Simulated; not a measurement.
The calculation used DFT PBE, scalar-relativistic, plane waves, PAW. Settings: cutoff 420 eV, Γ-centred meshes spaced at most about 0.3 Å⁻¹, and about 0.25 Å⁻¹ or finer for metals (2π included), Gaussian smearing. Spin is collinear in cells that carry moments; the others ran without spin or lost their moments.

All energies are static (0 K, no zero-point motion).

Compare these two cells of CoW3, each relaxed at this level.

A. (no moments)

```yaml
crystal:
  lattice:
    - [3.89905, 0.00000, 0.00000]
    - [0.00000, 3.89905, 0.00000]
    - [0.00000, 0.00000, 3.89905]
  atoms:
    - { symbol: Co, position: [0.00000, 0.00000, 0.00000] }
    - { symbol: W, position: [0.00000, 0.50000, 0.50000] }
    - { symbol: W, position: [0.50000, 0.00000, 0.50000] }
    - { symbol: W, position: [0.50000, 0.50000, 0.00000] }
```

B. (parallel moments up to 1.3 μB)

```yaml
crystal:
  lattice:
    - [0.00000, 3.10647, 3.10647]
    - [3.10647, 0.00000, 3.10647]
    - [3.10647, 3.10647, 0.00000]
  atoms:
    - { symbol: Co, position: [0.00000, 0.00000, 0.00000] }
    - { symbol: W, position: [0.50000, 0.50000, 0.50000] }
    - { symbol: W, position: [0.25000, 0.25000, 0.25000] }
    - { symbol: W, position: [0.75000, 0.75000, 0.75000] }
```

Task: Which form is favoured at zero pressure, and by what margin per atom?

Result: B is lower, by 18 meV/atom. A has the Cu3Au (L1_2) type, space group Pm-3m (No. 221), 14.8 Å³/atom and no gap on its mesh; B has the BiF3 (D0_3) type, space group Fm-3m (No. 225), 15.0 Å³/atom and no gap. Counting all near atoms (those within 1.25 times the shortest distance at each site; a plus sign parts nearer from farther groups), A has Co 12, W 12 and B has Co 8+6, W 8+6. Their magnetic states differ too, which can make part of the margin. Even the lower one lies +0.24 eV/atom against the reference forms of the elements (uncorrected), so neither is stable at this level. Origin: A, invented, matching a Materials Project cell; B, invented. The lowest form computed isn't among them: it has Co and W ordered on fcc sites, space group P4/mmm (No. 123), 14.8 Å³/atom and lies 75 meV/atom below the best shown.

The k mesh leaves some 4 meV/atom of noise in the energy of each metallic cell. Spin–orbit coupling, which can matter for W, is left out. The magnetic state reached may not be the lowest. Cells relaxed within their symmetry can be saddle points. Some structure types and database cells were kept out of the candidates from the start, so a known form may be missing.
